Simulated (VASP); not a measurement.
# Si in VASP: one cell, several levels of theory, part 2 of 2

VASP 6.6.1, plane waves, PAW.

**3. r2SCAN**

INCAR

```
ENCUT = 520.000000
SIGMA = 0.010000
EDIFF = 1.00e-07
ALGO = Normal
METAGGA = R2SCAN
PREC = Accurate
IBRION = -1
ISIF = 2
ISMEAR = 0
NBANDS = 11
NELM = 120
NSW = 0
LASPH = .TRUE.
LCHARG = .FALSE.
LWAVE = .FALSE.
LREAL = .FALSE.
```

KPOINTS

```
KPOINTS created by Atomic Simulation Environment
0
Gamma
8 8 8
0 0 0
```

KPOINTS_OPT

```
special points
7
Reciprocal
0.0000000000 0.0000000000 0.0000000000 1
0.5000000000 0.0000000000 0.5000000000 1
0.6250000000 0.2500000000 0.6250000000 1
0.3750000000 0.3750000000 0.7500000000 1
0.5000000000 0.5000000000 0.5000000000 1
0.5000000000 0.2500000000 0.7500000000 1
0.0000000000 0.4296870000 0.4296870000 1
```

POSCAR

```
Si
 1.0000000000000000
     0.0000000000000000    2.6132341397999999    2.6132341397999999
     2.6132341397999999    0.0000000000000000    2.6132341397999999
     2.6132341397999999    2.6132341397999999    0.0000000000000000
 Si
   2
Cartesian
  0.0000000000000000  0.0000000000000000  0.0000000000000000
  1.3066170698999999  1.3066170698999999  1.3066170698999999
```

Started as:

```sh
> mpirun -np 1 vasp_std
```

Standard output, without the iteration lines:

```text
POSCAR found type information on POSCAR Si
 POSCAR found :  1 types and       2 ions
 -----------------------------------------------------------------------------
|                                                                             |
|                                                                             |
|     You enforced a specific xc type in the INCAR file but a different       |
|     I HOPE YOU KNOW WHAT YOU ARE DOING!                                     |
|                                                                             |
 -----------------------------------------------------------------------------

 LDA part: xc-table for (None), standard interpolation
 POSCAR, INCAR and KPOINTS ok, starting setup
 FFT: planning ... GRIDC
 FFT: planning ... GRID_SOFT
 FFT: planning ... GRID
 WAVECAR not read
 entering main loop
 Start KPOINTS_OPT (optional k-point list driver)
k-point batch [1-7\7]
```

OSZICAR:

```text
N       E                     dE             d eps       ncg     rms          rms(c)
DAV:   1     0.387741317787E+00    0.38774E+00   -0.33081E+03   638   0.580E+02
DAV:   2    -0.179021076238E+02   -0.18290E+02   -0.17198E+02   822   0.915E+01
DAV:   3    -0.185209937821E+02   -0.61889E+00   -0.61343E+00   836   0.137E+01
DAV:   4    -0.185254419533E+02   -0.44482E-02   -0.44478E-02   730   0.136E+00
DAV:   5    -0.185254719613E+02   -0.30008E-04   -0.30008E-04   829   0.116E-01    0.691E+00
DAV:   6    -0.173702487335E+02    0.11552E+01   -0.16768E-01   732   0.239E+00    0.485E+00
DAV:   7    -0.173557322285E+02    0.14517E-01   -0.19391E-01   674   0.216E+00    0.373E-01
DAV:   8    -0.173543524472E+02    0.13798E-02   -0.66245E-03   713   0.465E-01    0.456E-01
DAV:   9    -0.173545562943E+02   -0.20385E-03   -0.27556E-04   746   0.139E-01    0.935E-03
DAV:  10    -0.173545610892E+02   -0.47949E-05   -0.27621E-06   761   0.118E-02    0.892E-03
DAV:  11    -0.173545683104E+02   -0.72212E-05   -0.13081E-06   741   0.808E-03    0.259E-03
DAV:  12    -0.173545665552E+02    0.17551E-05   -0.41115E-08   449   0.126E-03    0.142E-03
DAV:  13    -0.173545666515E+02   -0.96241E-07   -0.34656E-09   391   0.419E-04
   1 F= -.17354567E+02 E0= -.17354567E+02  d E =-.314585E-12
       N       E                     dE             ncg
DAV:   1     0.668902916366E+03   -0.17985E+04      154
DAV:   2     0.544488158240E+03   -0.12441E+03      221
DAV:   3     0.541191244700E+03   -0.32969E+01      190
DAV:   4     0.541170686595E+03   -0.20558E-01      194
DAV:   5     0.541170558608E+03   -0.12799E-03      208
DAV:   6     0.541170557593E+03   -0.10151E-05      195
DAV:   7     0.541170557580E+03   -0.13242E-07      208
```

OUTCAR, selected sections:

```text
k-points           NKPTS =     29   k-points in BZ     NKDIM =     29   number of bands    NBANDS=     11

   NELECT =       8.0000    total number of electrons

   dimension x,y,z NGX =    28 NGY =   28 NGZ =   28
   dimension x,y,z NGXF=    56 NGYF=   56 NGZF=   56

  energy-cutoff  :      520.00
  volume of cell :       35.69
      direct lattice vectors                 reciprocal lattice vectors
     0.000000000  2.613234140  2.613234140    -0.191333793  0.191333793  0.191333793
     2.613234140  0.000000000  2.613234140     0.191333793 -0.191333793  0.191333793
     2.613234140  2.613234140  0.000000000     0.191333793  0.191333793 -0.191333793

 k-points in reciprocal lattice and weights: KPOINTS created by Atomic Simulation Env
   0.00000000  0.00000000  0.00000000       0.002
   0.12500000  0.00000000  0.00000000       0.016
   0.25000000  0.00000000  0.00000000       0.016
   0.37500000  0.00000000  0.00000000       0.016
   0.50000000  0.00000000  0.00000000       0.008
   0.12500000  0.12500000  0.00000000       0.012
   0.25000000  0.12500000  0.00000000       0.047
   0.37500000  0.12500000  0.00000000       0.047
[... 21 more k-points ...]

 E-fermi :   7.0180

 k-point     1 :       0.0000    0.0000    0.0000
  band No.  band energies     occupation
      1      -6.4143      2.00000
      2       6.9750      2.00000
      3       6.9750      2.00000
      4       6.9750      2.00000
      5       9.7766      0.00000
      6       9.7766      0.00000
      7       9.7766      0.00000
      8      12.4395      0.00000
      9      15.1422      0.00000
     10      15.1422      0.00000
     11      16.2402      0.00000

 k-point     2 :       0.1250    0.0000    0.0000
  band No.  band energies     occupation
      1      -6.1777      2.00000
      2       5.2668      2.00000
      3       6.6336      2.00000
      4       6.6336      2.00000
      5      10.0397      0.00000
      6      10.2780      0.00000
      7      10.2780      0.00000
      8      13.5372      0.00000
      9      14.6174      0.00000
     10      14.6174      0.00000
     11      17.0864      0.00000

 k-point     3 :       0.2500    0.0000    0.0000
  band No.  band energies     occupation
      1      -5.4847      2.00000
      2       2.6483      2.00000
      3       6.0910      2.00000
      4       6.0910      2.00000
      5       9.7460      0.00000
      6      10.8182      0.00000
      7      10.8182      0.00000
      8      14.6430      0.00000
      9      14.6430      0.00000
     10      15.5601      0.00000
     11      17.2246      0.00000

 k-point     4 :       0.3750    0.0000    0.0000
  band No.  band energies     occupation
      1      -4.4300      2.00000
      2       0.3223      2.00000
      3       5.7211      2.00000
      4       5.7211      2.00000
      5       9.4225      0.00000
      6      10.6452      0.00000
      7      10.6452      0.00000
      8      15.7420      0.00000
      9      16.3301      0.00000
     10      16.3301      0.00000
     11      18.6525      0.00000

 k-point     5 :       0.5000    0.0000    0.0000
  band No.  band energies     occupation
      1      -3.6440      2.00000
      2      -0.8994      2.00000
      3       5.5958      2.00000
      4       5.5958      2.00000
      5       9.3030      0.00000
      6      10.4833      0.00000
      7      10.4833      0.00000
      8      15.5029      0.00000
      9      18.4470      0.00000
     10      18.4470      0.00000
     11      19.8207      0.00000

 k-point     6 :       0.1250    0.1250    0.0000
  band No.  band energies     occupation
      1      -6.0981      2.00000
      2       5.7213      2.00000
      3       6.0099      2.00000
      4       6.0099      2.00000
      5       9.1789      0.00000
      6      11.1339      0.00000
      7      11.1339      0.00000
      8      12.7295      0.00000
      9      14.4373      0.00000
     10      15.4899      0.00000
     11      17.4354      0.00000

 k-point     7 :       0.2500    0.1250    0.0000
  band No.  band energies     occupation
      1      -5.5539      2.00000
      2       3.5128      2.00000
      3       5.4157      2.00000
      4       5.6097      2.00000
      5       9.3675      0.00000
      6      11.4892      0.00000
      7      11.9907      0.00000
      8      12.0970      0.00000
      9      15.7334      0.00000
     10      16.1885      0.00000
     11      18.3560      0.00000

[... the tables of k-points 8 to 29 left out ...]

  Total        3.3475502      3.3475502      3.3475502      0.0000000      0.0000000      0.0000000
  in kB      150.2701492    150.2701492    150.2701492      0.0000000      0.0000000      0.0000000
  external PRESSURE =     150.2701492 kB  Pullay stress =       0.0000000 kB

 POSITION                                       TOTAL-FORCE (eV/Angst)
 -----------------------------------------------------------------------------------
      0.00000      0.00000      0.00000         0.000000     -0.000000     -0.000000
      1.30662      1.30662      1.30662        -0.000000      0.000000      0.000000
 -----------------------------------------------------------------------------------
    total drift:                                0.000000      0.000000     -0.000000

  FREE ENERGIE OF THE ION-ELECTRON SYSTEM (eV)
  ---------------------------------------------------
  free  energy   TOTEN  =       -17.3545666515 eV

  energy  without entropy=      -17.3545666515  energy(sigma->0) =      -17.35456665
```

Wall time 39 s (1 MPI rank of Intel Xeon Platinum 8488C, shared host); peak memory 0.16 GiB.

The levels at the points of KPOINTS_OPT are read from vasprun.xml.

Band energies at the special points (eV, zero at the top of v, the last band that the electrons fill by count):

| point | v−1 | v | c | c+1 |
| --- | --- | --- | --- | --- |
| Γ | 0.00 | 0.00 | 2.80 | 2.80 |
| X | -3.34 | -3.34 | 0.67 | 0.67 |
| U | -5.08 | -2.84 | 1.25 | 4.55 |
| K | -5.08 | -2.84 | 1.25 | 4.55 |
| L | -1.38 | -1.38 | 2.33 | 3.51 |
| W | -4.56 | -4.56 | 4.59 | 4.59 |

Gap with r2SCAN: 0.55 eV, valence top at Γ, conduction bottom at (0.00, 0.43, 0.43). Least direct gap: 2.80 eV. The pressure is 15.03 GPa; the forces vanish within 0.01 eV/Å.

**4. Results**

The summary covers parts 1 to 2.

```
 level  gap (eV)  pressure (GPa)
   PBE      0.34           16.12
r2SCAN      0.55           15.03
```

The gap runs from 0.34 eV (PBE) to 0.55 eV (r2SCAN). The pressure is highest with PBE (16.1 GPa) and lowest with r2SCAN (15.0 GPa), which orders the cells that they would relax to.
